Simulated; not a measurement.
Theory: DFT PBE, scalar-relativistic, plane waves, PAW. All cells share a 420 eV cutoff and Γ-centred k meshes spaced at most about 0.3 Å⁻¹ (about 0.25 or finer for metals, 2π included). Spin is collinear.

Temperature and zero-point effects are left out.

Two relaxed structures of Y2ScAs3:

A. (parallel moments up to 0.3 μB)

```
Y Sc As
1.0
     4.57462    0.00000    0.00000
    -2.28731    3.96174    0.00000
     0.00000    0.00000    7.61066
Y Sc As
2 1 3
Cartesian
  0.0000 2.6412 2.1469
  0.0000 2.6412 5.4637
  2.2873 1.3206 0.0000
  2.2873 1.3206 3.8053
  0.0000 0.0000 0.0000
  0.0000 0.0000 3.8053
```

B. (parallel moments up to 0.7 μB)

```
Y Sc As
1.0
    -2.51116    2.51116    7.64404
     2.51116   -2.51116    7.64404
     2.51116    2.51116   -7.64404
Y Sc As
2 1 3
Cartesian
  0.0000 0.0000 4.8695
  0.0000 0.0000 10.4186
  0.0000 0.0000 0.0000
  0.0000 2.5112 3.8220
  2.5112 0.0000 3.8220
  0.0000 0.0000 7.6440
```

Question: Which form is favoured at zero pressure, and by what margin per atom?

Answer: A is lower, by 223 meV/atom. A has space group P-6m2 (No. 187), 23.0 Å³/atom and no gap on its mesh; B has space group I4/mmm (No. 139), 32.1 Å³/atom and no gap. Counting As atoms around Sc and Y (those within 1.25 times the shortest such distance or 1.15 times the sum of covalent radii, 1.27 where that leaves under three; a plus sign parts nearer from farther groups; the shortest distance is added where it exceeds 1.18 times the sum of covalent radii), A has Y 6+3, Sc 3 and B has Y 5, Sc 4 from 3.6 Å. The denser one is the lower, and pressure would at first widen the difference. In A, Y is surrounded by 6 As at 3.12 Å, 1 Y at 3.32 Å, 3 Sc at 3.40 Å and 3 As at 3.40 Å; Sc has 3 As at 2.64 Å and 6 Y at 3.40 Å; As on its first site has 3 As at 2.64 Å and 6 Y at 3.12 Å; 2 more sites not described. In B, Y is surrounded by 5 As at 2.72–2.77 Å; around Sc lie 4 As at 3.55 Å; As on a site of symmetry -4m2 has 4 Y at 2.72 Å; 1 more site not described. Both come from invented guesses.

Another magnetic order may lie lower. Cells relaxed within their symmetry can be saddle points.
